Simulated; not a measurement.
Phonons of CsCl-type EuO

Method: PBEsol, scalar-relativistic; collinear spin; PAW, 420 eV, Gaussian smearing of 0.15 eV. The datasets are the program's generated set soft_2.

```cif
data_structure
_symmetry_space_group_name_H-M 'P 1'
_symmetry_Int_Tables_number 1
_cell_length_a 3.0287
_cell_length_b 3.0287
_cell_length_c 3.0287
_cell_angle_alpha 90.000
_cell_angle_beta 90.000
_cell_angle_gamma 90.000
_cell_volume 27.78
loop_
_atom_site_label
_atom_site_type_symbol
_atom_site_fract_x
_atom_site_fract_y
_atom_site_fract_z
_atom_site_occupancy
Eu1 Eu 0.00000 0.00000 0.00000 1
O1 O 0.50000 0.50000 0.50000 1
```

This is a trial structure; measured cells of the compound in the Crystallography Open Database are in space group Fm-3m (rock salt).

Moments typed, the run going on from the state of an earlier one (μB, in the order of the atoms): 7.35, 0.0.

The spin moment ends at 6.99 μB for each cell as shown.

Force constants come from finite displacements in a 2×2×2 supercell (the unit cell's 12×12×12 k-mesh, folded to it); the long-range dipole term is not included. Points in reciprocal vectors of this cell: Γ = (0.000, 0.000, 0.000), X = (0.000, 0.500, 0.000), M = (0.500, 0.500, 0.000), R = (0.500, 0.500, 0.500).

Problem. Is the structure dynamically stable along this path, and where does the spectrum end?

Solution. No: a branch is imaginary, down to 69i cm⁻¹ at M. The highest frequency is 381 cm⁻¹, at X. Points that don't fit the supercell are interpolated.

Frequencies at the named points (cm⁻¹, imaginary ones negative):
```tsv
point	ω (cm⁻¹)
Γ	0 0 0 119 119 119
X	-43 -43 188 213 213 381
M	-69 63 147 147 309 309
R	136 136 136 349 349 349
```

The crystal is a metal or nearly so; low and unstable modes depend on mesh and smearing.

Run time: 4.1 min on 4 threads of Arm Neoverse V2, with other jobs on the host, peak memory 2.9 GiB.

Without a U the 4f levels of Eu lie too near the Fermi level, so their share of the states there, and what hangs on it, is overstated. Scalar-relativistic only: spin–orbit splittings of the heavy atoms' levels are missing. Site moments are of spin, integrated over atomic spheres. Only parallel moments were tried, so the real magnetic order may be another.
